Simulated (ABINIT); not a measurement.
Crystal: SnSe.

```xyz
2
Lattice="0.0000 3.3908 3.3908 3.3908 0.0000 3.3908 3.3908 3.3908 0.0000" Properties=species:S:1:pos:R:3 pbc="T T T"
Sn    0.0000    0.0000    0.0000
Se    5.0863    5.0863    5.0863
```

The cell was built by a generator and needn't be a form met in nature.

- Program: ABINIT 10.8.3 (patched build)
- Task: single point
- Functional: PBE
- Potentials or basis: JTH PAW PBE v2.0
- Cutoff: 599 eV
- k mesh: 7 × 7 × 7
- Occupations: fermi-dirac, width 0.05 eV
- Spin: no spin polarisation

On this cell: pressure 0.0 GPa; largest force zero by symmetry; band gap on the k mesh 0.31 eV, indirect (least direct gap 0.74 eV).

The same run follows on a disturbed copy (atoms moved at random, drawn with an rms of 0.05 Å):

```xyz
2
Lattice="0.0000 3.3908 3.3908 3.3908 0.0000 3.3908 3.3908 3.3908 0.0000" Properties=species:S:1:pos:R:3 pbc="T T T"
Sn    0.0203    0.0051    0.0264
Se    5.0515    5.1306    5.0313
```

What changes?

The energy moves by +6.6 meV/atom; pressure 0.0 GPa; largest force 0.254 eV/Å; band gap on the k mesh 0.25 eV, indirect (least direct gap 0.76 eV).

Forces in eV/Å, atoms in the order of the input:
```
Sn  -0.135  0.101 -0.191
Se   0.135 -0.101  0.191
```

Stress tensor (GPa, compression positive):
```
 0.02 -0.51  0.24
-0.51  0.02 -0.35
 0.24 -0.35  0.02
```

Caveats: spin-orbit coupling is left out, which moves the levels of the heavy elements; an odd mesh through Γ misses points on the zone boundary, where band edges often lie.

Time and hardware: of two timed runs behind this (PBE single point; inputs of 2 atoms), the shorter took 30 s of wall time and the longer 3.8 min, on one thread of Arm Neoverse V1. Launch command: `abinit run.abi > log 2>&1`. The hosts were shared with other jobs.
